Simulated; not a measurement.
Theory: DFT PBE, scalar-relativistic, plane waves, PAW. Settings: cutoff 420 eV, Γ-centred meshes spaced at most about 0.3 Å⁻¹, and about 0.25 Å⁻¹ or finer for metals (2π included), Gaussian smearing. No spin polarisation.

Each guess is relaxed in cell and atoms at zero pressure, on a coarse mesh first where it starts far from rest and then on a converged one. The steps can't lower the symmetry of the start, but it can rise. Energies are static (0 K, no zero-point motion).

Two unrelaxed guesses for Si₂Bi₂Te:

A.

```yaml
crystal:
  lattice:
    - [5.21647, 0.00000, 0.00000]
    - [-2.60823, 4.51759, 0.00000]
    - [0.00000, 0.00000, 6.21905]
  atoms:
    - { symbol: Si, position: [0.00000, 0.00000, 0.30565] }
    - { symbol: Si, position: [0.00000, 0.00000, 0.69435] }
    - { symbol: Bi, position: [0.33333, 0.66667, 0.87342] }
    - { symbol: Bi, position: [0.66667, 0.33333, 0.12658] }
    - { symbol: Te, position: [0.00000, 0.00000, 0.00000] }
```

B.

```yaml
crystal:
  lattice:
    - [-3.34608, 3.34608, 3.44336]
    - [3.34608, -3.34608, 3.44336]
    - [3.34608, 3.34608, -3.44336]
  atoms:
    - { symbol: Si, position: [0.80108, 0.80108, 0.00000] }
    - { symbol: Si, position: [0.19892, 0.19892, 0.00000] }
    - { symbol: Bi, position: [0.50000, 0.00000, 0.50000] }
    - { symbol: Bi, position: [0.00000, 0.50000, 0.50000] }
    - { symbol: Te, position: [0.50000, 0.50000, 0.00000] }
```

Question: Where do they end, and which end is lower?

Answer: A ends lower, by 191 meV/atom. A: P-3m1 at 29.3 Å³/atom → P-3m1 at 30.3 Å³/atom; B: I4/mmm at 30.8 Å³/atom → I4/mmm at 29.9 Å³/atom. Counting Si or Te atoms around Bi (for each partner element, those within 1.25 times its shortest distance or 1.15 times the sum of covalent radii, where it is the nearest in units of that sum or under 1.3; a plus sign parts groups by distance over the sum of covalent radii), the end of A has Bi 6 and the end of B has Bi 2+4. The end of A and the end of B both hold Si–Si pairs. End of A. Conventional cell: a = 4.236 Å, c = 9.763 Å. Si has 1 Si at 2.29 Å, 3 Bi at 2.81 Å and 1 Te at 3.73 Å; Bi is surrounded by 3 Si at 2.81 Å and 3 Te at 3.40 Å; Te has 6 Bi at 3.40 Å, 2 Si at 3.73 Å and 6 Te at 4.24 Å. End of B. Conventional cell: a = 6.145 Å, c = 7.917 Å. Around Si lie 1 Si at 2.28 Å, 1 Te at 2.82 Å and 4 Bi at 3.28 Å; Bi is surrounded by 2 Te at 3.07 Å and 4 Si at 3.28 Å; around Te lie 2 Si at 2.82 Å and 4 Bi at 3.07 Å.

Ends held by symmetry can be saddle points. Neither end is the lowest form computed: that has space group P-3m1 (No. 164) and lies 125 meV/atom below the better end. Even the lowest of the cells shown lies +0.36 eV/atom against the elements. These runs have no spin–orbit coupling, which can matter for Bi and Te. Some types were kept out of the candidates beforehand, so the set may lack a known form.
